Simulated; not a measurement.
**Cu, diamond: geometry optimisation**

Theory: DFT, revPBE, plane waves (420 eV) with PAW, scalar-relativistic. (PAW data from PBE, frozen cores regenerated.)

k-point mesh 11×11×11, Fermi-Dirac smearing 0.1 eV, no spin polarisation. Cell and atoms relax.

Starting structure:

```cif
data_structure
_symmetry_space_group_name_H-M 'P 1'
_symmetry_Int_Tables_number 1
_cell_length_a 3.5594
_cell_length_b 3.5594
_cell_length_c 3.5594
_cell_angle_alpha 60.000
_cell_angle_beta 60.000
_cell_angle_gamma 60.000
_cell_volume 31.89
loop_
_atom_site_label
_atom_site_type_symbol
_atom_site_fract_x
_atom_site_fract_y
_atom_site_fract_z
_atom_site_occupancy
Cu1 Cu 0.12500 0.12500 0.12500 1
Cu2 Cu 0.87500 0.87500 0.87500 1
```

Problem. What cell does the relaxation end in?

Solution. Fd-3m with a = 5.418 Å; 19.88 Å³ per atom against 15.94 at the start (24.7 %).

Problem. How much energy does the relaxation gain?

Solution. 181.1 meV per atom.

Path of the relaxation (the plane waves are chosen anew near the end, which can shift the energy a little):

```tsv
step	E − E(final) (meV/atom)	V (Å³/atom)	P (GPa)	max force (eV/Å)
0	181.09	15.944	18.41	0.000
1	62.11	17.377	9.04	0.000
2	8.14	19.025	2.11	0.000
3	4.33	19.780	-0.30	0.000
4	4.20	19.684	-0.01	0.000
5	0.29	19.684	0.48	0.000
6	0.08	19.844	0.10	0.000
7	0.09	19.882	0.01	0.000
8	0.00	19.882	0.00	0.000
```

The revPBE relaxation behind this (2 atoms in its input) took 9.9 s of wall time on 2 threads of Arm Neoverse V2. The host was shared, so the time is rough. The program was a development build.
